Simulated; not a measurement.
Input

```yaml
crystal:
  lattice:
    - [2.4596328281, 0.0, 0.0]
    - [-1.229816414, 2.1301045132, 0.0]
    - [0.0, 0.0, 7.9579876579]
  atoms:
    - { symbol: Mn, position: [1.0, 1.0, 0.0] }
    - { symbol: Mn, position: [1.0, 0.0, 0.5] }
    - { symbol: Mn, position: [0.3333333333, 0.6666666667, 0.25] }
    - { symbol: Mn, position: [0.6666666667, 0.3333333333, 0.75] }
hamiltonian:
  xc: r2scan
  pseudopotentials:
    kind: paw
    paw:
      Mn: "pseudopotentials/Mn.paw"
basis:
  ecutwfc: 500
  fft_grid_basis: typed
kpoints:
  mp_grid: { grid: [19, 19, 6], shift: [0, 0, 0] }
magnetization:
  spin_polarized: false
scf:
  occupations: { method: fermi_dirac, width: 0.1 }
```

Terminal output

```
Engine: dft, x86_64-unknown-linux-gnu
Pseudopotentials: kind: paw
Pseudopotential: Mn, paw, valence charge 15, recommended cutoff 500 eV (meta_gga) 
Functional definition: r2SCAN
  parameter k0 = 0.174
  parameter k1 = 0.065
  parameter a1 = 4.9479
  exchange = r2scan_x(k0 = k0, k1 = k1, a1 = a1)
  correlation = r2scan_c
Crystal: 4 atoms, lattice volume = 41.694 Å³
Basis set: ecut = 500 eV, 1079 PW (Γ), exchange–correlation on 72×72×240 points (64 copies of the dense FFT grid, shifted against one another)
Bands: 36, of which v1, the nominal top of the filled ones, is band 30 counted from 1 (29 counted from 0)
Symmetry: 24 space group operations
Space group: P63/mmc (ITA 194), of the structure as read, at distance tolerance 3.5e-5 Å
k-points: 160 of 2166
Non-local potential: Mn, projectors of the file, l = 0: 3, l = 1: 2, l = 2: 3, l = 3: 1
PAW form: soft (Blöchl's): semilocal exchange-correlation on the pseudo side does not see the compensation charge
PAW frozen core: Mn, regenerated for the run's functional (the file was generated under x = pbe(κ = 0.804, μ = 0.2195149727645171), c = pbe(β = 0.06672455060314922))
PAW one-centre angular grid: Mn, 590 points (default); XC on 160 Gauss nodes
Initial density: superposition of atomic densities (neutral atoms: chi_scale 0, normalization atom), corrected by the library's trained network
Initial wavefunctions: pseudopotential atomic-orbital guess
Functional: x = r2scan, c = r2scan; τ floored in thin density (d = 2e-4 eV/Å³)
SCF iter   1: F=—  HF=-15613.791548 eV  |F-HF|=—  |Δ(HF+E_count)|=         —  Δρ=2.08e-2  dr2=9.16e-2  dr2_τ=1.92e-1  ethr=1.77e-3  ⟨swp⟩=5.0  Hψ=39071  notcnv=0  defer=13
automatic band count: the SCF goes on with 42 bands, as 36 were too few: the levels above may hold too much charge
SCF iter   2: F=—  HF=-15613.958033 eV  |F-HF|=—  |Δ(HF+E_count)|=   1.66e-1  Δρ=1.44e-2  dr2=8.39e-2  dr2_τ=1.52e-3  ethr=1.53e-4  ⟨swp⟩=2.0  Hψ=14469  notcnv=0  defer=112
SCF iter   3: F=—  HF=-15614.097529 eV  |F-HF|=—  |Δ(HF+E_count)|=   1.39e-1  Δρ=8.48e-2  dr2=3.95e0  dr2_τ=3.63e-2  ethr=1.40e-4  ⟨swp⟩=2.8  Hψ=10770  notcnv=0  defer=112  recentre
SCF iter   4: F=—  HF=-15613.957175 eV  |F-HF|=—  |Δ(HF+E_count)|=   1.40e-1  Δρ=7.14e-3  dr2=1.05e-2  dr2_τ=3.57e-4  ethr=1.40e-4  ⟨swp⟩=2.6  Hψ=10406  notcnv=0  defer=112
SCF iter   5: F=—  HF=-15613.960810 eV  |F-HF|=—  |Δ(HF+E_count)|=   3.63e-3  Δρ=2.85e-3  dr2=9.39e-4  dr2_τ=7.63e-5  ethr=1.75e-5  ⟨swp⟩=1.0  Hψ=7121  notcnv=0  defer=112
SCF iter   6: F=—  HF=-15613.961618 eV  |F-HF|=—  |Δ(HF+E_count)|=   8.08e-4  Δρ=2.79e-4  dr2=2.01e-5  dr2_τ=8.84e-7  ethr=1.57e-6  ⟨swp⟩=2.1  Hψ=9155  notcnv=0  defer=112
SCF iter   7: F=—  HF=-15613.961635 eV  |F-HF|=—  |Δ(HF+E_count)|=   1.71e-5  Δρ=2.40e-4  dr2=2.67e-5  dr2_τ=2.31e-7  ethr=3.36e-8  ⟨swp⟩=2.3  Hψ=10116  notcnv=0  defer=112
SCF iter   8: F=—  HF=-15613.961635 eV  |F-HF|=—  |Δ(HF+E_count)|=   2.43e-7  Δρ=2.09e-5  dr2=1.27e-7  dr2_τ=2.96e-9  ethr=3.36e-8  ⟨swp⟩=1.0  Hψ=6608  notcnv=0  defer=112
SCF iter   9: F=—  HF=-15613.961635 eV  |F-HF|=—  |Δ(HF+E_count)|=   2.99e-8  Δρ=2.03e-5  dr2=2.09e-7  dr2_τ=2.27e-9  ethr=1.67e-10  ⟨swp⟩=2.6  Hψ=14224  notcnv=0
SCF iter  10: F=-15613.961635 eV  HF=-15613.961635 eV  |F-HF|=2.34e-9  |Δ(HF+E_count)|=   3.61e-9  Δρ=2.28e-6  dr2=2.50e-9  dr2_τ=2.70e-11  ethr=1.67e-10  ⟨swp⟩=1.9  Hψ=15058  notcnv=0
SCF 1 converged in 10 iterations: F = -15613.961635 eV  dr2 = 2.50e-9
SCF converged after 10 iterations
Free energy (F): -15613.961635 eV
Harris-Foulkes:  -15613.961635 eV  (|F-HF|=2.34e-9)
Internal energy: -15613.803758 eV  (E = F + TS)
E sigma→0 (E₀):  -15613.882697 eV
Entropy (-TS):   -0.157877 eV (-39.469 meV/atom)
Fermi energy:    20.887943 eV
--- Per-component energies (eV) ---
  E_band       = -666.442870
  E_kinetic    = 1238.073363
  E_local      = -6113.324012  (includes V_loc(G=0)·N_el)
  E_nonlocal   = 947.653886
  E_hartree    = 2553.223043
  E_xc         = -449.005172
  E_vxc        = -662.448443  (∫ρ·V_xc dr)
  E_paw        = -5221.854262  (= ΣΔE_a)
  E_vpaw       = -1228.607996  (= ΣTr[D̂ρ^β])
  E_aug_tail   = -0.000016  (compensation charges beyond the density's cutoff)
  E_vtau       = 45.763877  (kinetic-family band-sum trace: ∫τ·v_τ [+ j·A + Jᵃ·Aᵃ] dr)
  E_ewald      = -8567.438416
  E_core_change = -1.132172  (= ΣΔE_core)
  E_smearing   = -0.157877  (= −TS)
  E_closure    = 0.000000  (closes the sum)
  Σ components = -15613.961635   (vs F -15613.961635, Δ=0.00e0)
```

Command:

```sh
dft run input.yaml --threads 1 --pin off --max-ram 3584MiB --backend cpu --events-out ev --progress --plain --runs-dir out
```

On 1 thread of Intel(R) Xeon(R) Platinum 8259CL CPU @ 2.50GHz (Skylake/Cascade Lake) (shared host) this took about 46 s of wall time and 46 s of CPU time.
